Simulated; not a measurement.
**Ge vacancy in YbGe2Pd2**

Level of theory: PBE, no spin polarisation, scalar-relativistic; plane waves to 420 eV (PAW set soft_2), k-mesh 3×3×3.

The relaxed host crystal (no gap at this level of theory):

```cif
data_structure
_symmetry_space_group_name_H-M 'P 1'
_symmetry_Int_Tables_number 1
_cell_length_a 5.9391
_cell_length_b 5.9391
_cell_length_c 5.9391
_cell_angle_alpha 137.483
_cell_angle_beta 137.483
_cell_angle_gamma 61.695
_cell_volume 94.57
loop_
_atom_site_label
_atom_site_type_symbol
_atom_site_fract_x
_atom_site_fract_y
_atom_site_fract_z
_atom_site_occupancy
Yb1 Yb 0.00000 0.00000 0.00000 1
Pd1 Pd 0.75000 0.25000 0.50000 1
Pd2 Pd 0.25000 0.75000 0.50000 1
Ge1 Ge 0.37796 0.37796 0.00000 1
Ge2 Ge 0.62204 0.62204 0.00000 1
```

Supercell of 25 atoms, rows of the matrix [[0,-1,-2],[1,-1,1],[-2,0,-1]] times the cell vectors; Ge vacancy at (0.378, 0.378, 0.000) in fractions of the cell above. Atoms are relaxed at the host's cell, from a start shaken by 0.05 Å near the defect.

Distances from the empty Ge site (Å), by shell of the perfect crystal:

| shell | perfect crystal | relaxed, charge 0 |
| --- | --- | --- |
| 1 Ge | 2.49 | 2.31 |
| 4 Pd | 2.52 | 2.42 |
| 4 Yb | 3.29 | 3.28 |

| charge | gap of the cell on the mesh (eV) |
| --- | --- |
| 0 | 0.00 |

Formation energy of the neutral defect: 1.56 eV, taking atoms from and to the elements' standard states (no corrections for gases), so it belongs to those chemical potentials alone.

Relaxed cell at charge 0:

```
YbGe2Pd2 V_Ge charge 0
1.0
    -6.4601   -2.1534    5.0989
    -2.1534    6.4601   -5.0989
     2.1534   -6.4601   -5.0989
Yb Pd Ge
5 10 9
Direct
  0.4007 0.5987 0.8006
  0.9988 0.9977 0.9998
  0.1985 0.7987 0.3986
  0.7997 0.1981 0.5991
  0.6006 0.3999 0.1995
  0.7033 0.0399 0.1540
  0.2995 0.4491 0.3501
  0.5057 0.2516 0.7574
  0.0938 0.6504 0.9466
  0.8960 0.8494 0.5373
  0.5115 0.7524 0.2503
  0.0877 0.1374 0.4415
  0.2997 0.9492 0.8501
  0.9041 0.3564 0.0511
  0.6952 0.5457 0.6529
  0.3935 0.2161 0.4235
  0.6063 0.0224 0.8302
  0.2058 0.4286 0.0231
  0.9930 0.6226 0.6168
  0.7997 0.5949 0.9958
  0.4009 0.9739 0.1769
  0.6019 0.7759 0.5759
  0.1985 0.1747 0.7735
  0.9972 0.3726 0.3745
```

Caveats: 4f shell without a U, which puts 4f levels too near the Fermi level; small supercell, so energies and levels can be off by tenths of an eV; one random start near the defect, so other minima are possible.

Wall time of the runs, where recorded: PBE single point (25 atoms), 9.2 s; PBE cell relaxation (2 runs, 5 atoms), 7.7 to 18 s each; PBE relaxation (24 atoms), 2.1 min. They ran on 8 threads of Intel Xeon 6975P-C (Granite Rapids). Launch command: `dft run input.yaml --threads 8 --pin off --max-ram 14336MiB --backend cpu --events-out ev --progress --plain --runs-dir out`. Each time covers all that its run computed. The machines were shared, and the program was a development build.
